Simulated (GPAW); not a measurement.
The system is BAs.

```
B As
1.0
     2.93437    0.00000    0.00000
     0.00000    2.93437    0.00000
     0.00000    0.00000    2.93437
B As
1 1
Cartesian
  1.4672 1.4672 1.4672
  0.0000 0.0000 0.0000
```

The cell was built by a generator and needn't be a form met in nature.

```yaml
Program: GPAW 26.7.0
Task: relaxation of cell and atoms
Functional: LDA
Potentials_or_basis: the program's PAW data sets (release 1.2.1) made for this functional
Cutoff: 800 eV
Basis: pw
k_mesh: 9 × 9 × 9
Occupations: fermi-dirac, width 0.05 eV
Spin: no spin polarisation
```

At the start: pressure -5.4 GPa; volume 12.63 Å³/atom.

Where does the relaxation end?

Over 4 steps the energy falls by 10.8 meV/atom and the volume is 12.00 Å³/atom (-5.0 %); space group Pm-3m (No. 221, to 0.05 Å).

Step by step:
| step | energy change (eV) | largest force (eV/Å) | pressure (GPa) | volume (Å³) |
| --- | --- | --- | --- | --- |
| 1 | 0.0000 | 0.0000 | -5.38 | 25.27 |
| 2 | -0.0069 | 0.0000 | -4.53 | 25.04 |
| 3 | -0.0215 | 0.0000 | 0.45 | 23.91 |
| 4 | -0.0217 | 0.0000 | -0.03 | 24.01 |

Final structure:
```
B As
1.0
     2.88478    0.00000    0.00000
     0.00000    2.88478    0.00000
     0.00000    0.00000    2.88478
B As
1 1
Direct
  0.50000 0.50000 0.50000
  0.00000 0.00000 0.00000
```

Caveat: the real-space grid changes only in steps as the cell moves.

The LDA cell relaxation behind this (2 atoms in its input) needed 24 s of wall time on one thread of Arm Neoverse V1. The host was shared, so the time is rough.
